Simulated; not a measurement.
Relaxed sheet of LaSeCl:

```
CELL_PARAMETERS angstrom
4.39483 0.00000 0.00000
-2.19742 3.80604 0.00000
0.00000 0.00000 32.00000
ATOMIC_POSITIONS crystal
La 0.00000 0.00000 0.50224
Se 0.33333 0.66667 0.54514
Cl 0.66667 0.33333 0.45262
```

Computed with DFT PBE+D3(BJ), scalar-relativistic, plane waves, PAW. Plane waves to 420 eV, a k mesh through Γ of 6×6×1 on the computed 3-atom cell and Gaussian smearing (0.02 eV); no spin polarisation. No periodic images along c.

Atoms relax at each strain; gaps are the least on the k mesh and, where one was run, the band path; stress is positive in compression. Unstrained, the thickness is 2.961 Å; its gap was read on the k mesh alone and doesn't compare with the rows, so it is left out.

Problem. How does it respond to biaxial strain?

Solution. 
```tsv
strain (%)	ΔE (meV/cell)	σxx (N/m)	σyy (N/m)	gap	thickness (Å)
-4	70.7	1.81	1.81	3.05 eV	3.174
-2	17.3	0.85	0.85	3.17 eV	3.068
+2	16.4	-0.77	-0.77	3.16 eV	2.855
+4	64.4	-1.46	-1.46	3.10 eV	2.751
+7	190.7	-2.34	-2.34	2.95 eV	2.590
```

Spin-orbit coupling is left out, which matters for the bands of heavy elements. Empty f levels come out too low without a Hubbard U and can form the conduction band's edge or flat bands above it. The sheet is a generated trial structure of the 1T type, which may not exist.

The stresses at ±2 % give slopes of 40 (xx) and 40 N/m (yy), which are C11 + C12 and C22 + C12 of the sheet. The energy agrees: (ΔE₊ + ΔE₋)/(ε²·A) with A = 16.73 Å² is 81 N/m, against their sum of 81 N/m.

Wall times with 3 atoms in the input, where recorded: PBE+D3(BJ) cell relaxation, 11 s; PBE+D3(BJ) relaxation (5 runs), 24 to 33 s each. They ran on 2 threads of Arm Neoverse V1. Launch command: `dft run input.yaml --threads 2 --pin off --max-ram 5632MiB --backend cpu --events-out ev --progress --plain --runs-dir out`. The times give a sense of scale, and aren't a controlled comparison. The hosts were shared, so the times are rough. The program was a development build.
